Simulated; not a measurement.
Level of theory: DFT PBE, scalar-relativistic, plane waves, PAW. Settings: cutoff 420 eV, Γ-centred meshes spaced at most about 0.3 Å⁻¹ (2π included), Gaussian smearing. No spin polarisation.

Temperature and zero-point effects are left out.

Two forms of Be₃CdTe₄ were relaxed alike.

A.

Space group Pmn2_1 (No. 31). a = 8.322 Å, b = 7.179 Å, c = 6.846 Å, α = 90.00°, β = 90.00°, γ = 90.00°
```json
{"atom": "Be", "site": "4b", "symmetry": "1", "x": "0.7511", "y": "0.6626", "z": "0.4993"}
{"atom": "Be", "site": "2a", "symmetry": "m..", "x": "0.5000", "y": "0.8203", "z": "0.9996"}
{"atom": "Cd", "site": "2a", "symmetry": "m..", "x": "0.0000", "y": "0.8372", "z": "0.0052"}
{"atom": "Te", "site": "2a", "symmetry": "m..", "x": "0.0000", "y": "0.8434", "z": "0.4159"}
{"atom": "Te", "site": "2a", "symmetry": "m..", "x": "0.5000", "y": "0.7944", "z": "0.3605"}
{"atom": "Te", "site": "4b", "symmetry": "1", "x": "0.7272", "y": "0.6515", "z": "0.8601"}
```

B.

Space group P-43m (No. 215). a = 5.913 Å, b = 5.913 Å, c = 5.913 Å, α = 90.00°, β = 90.00°, γ = 90.00°
```json
{"atom": "Be", "site": "3c", "symmetry": "-42.m", "x": "0.0000", "y": "0.5000", "z": "0.5000"}
{"atom": "Cd", "site": "1a", "symmetry": "-43m", "x": "0.0000", "y": "0.0000", "z": "0.0000"}
{"atom": "Te", "site": "4e", "symmetry": ".3m", "x": "0.7309", "y": "0.7309", "z": "0.2691"}
```

Question: Which is lower in energy, and by how much?

Answer: A is lower, by 33 meV/atom. A has Be and Cd ordered on wurtzite sites, space group Pmn2_1 (No. 31), 25.6 Å³/atom and a gap of 1.80 eV on its mesh; B has Be and Cd ordered on zinc blende sites, space group P-43m (No. 215), 25.8 Å³/atom and a gap of 1.88 eV. In A, around Be on a site of symmetry 1 lie 4 Te at 2.45–2.51 Å; Cd has 4 Te at 2.81–2.82 Å; around Te on a site of symmetry m lie 3 Be at 2.48–2.51 Å and 1 Cd at 2.81 Å; 3 more sites not described. In B, Be has 4 Te at 2.50 Å; Cd has 4 Te at 2.76 Å; Te is surrounded by 3 Be at 2.50 Å and 1 Cd at 2.76 Å. Both come from invented guesses.

Spin–orbit coupling, which can matter for Te, is left out. Kohn–Sham gaps at this level usually fall short of measured ones. The missing spin–orbit coupling can work the other way here. Cells relaxed within their symmetry can be saddle points.
